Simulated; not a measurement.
Structure types of TlI were relaxed at one common pressure (all-electron LAPW under LDA, scalar-relativistic, no spin polarisation, zero temperature). They take these volumes:

```json
{"type": "CsCl", "space group": "Pm-3m", "V (Å³/atom)": "27.86"}
{"type": "zincblende", "space group": "F-43m", "V (Å³/atom)": "40.07"}
{"type": "flat h-MgO", "space group": "P6_3/mmc", "V (Å³/atom)": "36.62"}
{"type": "distorted WC", "space group": "P-6m2", "V (Å³/atom)": "28.85"}
```

Problem. At about which pressure, and is the densest type also the lowest in enthalpy?

Solution. 8.3 GPa. The densest is CsCl, and it is also the lowest in enthalpy among these.

Timing: 4 timed runs behind this (inputs of 2 to 4 atoms) took 21 to 49 s of wall time each, on 2 threads of Arm Neoverse V2. The hosts were shared, so the times are rough. The program was a development build.
